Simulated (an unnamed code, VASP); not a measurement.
## CsBr: VASP beside the unnamed code

```
Cs Br
1.0
     6.21573    0.00000    0.00000
    -3.10787    5.38298    0.00000
     0.00000    0.00000    7.26210
Cs Br
2 2
Direct
  0.33333 0.66667 0.93749
  0.66667 0.33333 0.43749
  0.33333 0.66667 0.43751
  0.66667 0.33333 0.93751
```

Alike in both runs: task single point; functional PBE; k mesh 6 × 6 × 4; no spin polarisation.

```csv
,VASP,unnamed code
version,VASP 6.6.1,unnamed code
potentials or method,"VASP PAW PBE potentials, release 64 (Cs_sv, Br)","plane waves, PAW"
plane-wave cutoff (eV),520,420
occupations,"gaussian, width 0.01 eV",fixed
valence electrons in the cell,32,32
```

```tsv
	VASP	unnamed code	unnamed code less VASP
gap on the k mesh at the Fermi level (eV)	4.06	4.07	+0.008
```

The unnamed code warned: «structure_snapped_to_symmetry».

Caveats: spin-orbit coupling is left out, which moves the levels of the heavy elements. As with any semilocal functional, this PBE gap is likely too small. A k mesh can miss the band edges.

Time and hardware:

- unnamed code: 100 s of wall time on 4 threads of an Arm Neoverse N1, started by `dft run input.yaml --threads 4 --pin off --max-ram 3686MiB --backend cpu --events-out ev --progress --plain --runs-dir out`.

Each run was timed once on a shared host, so it is rough. A time includes anything else that the run computed. The unnamed code was a development build. These times show the scale of the cost.
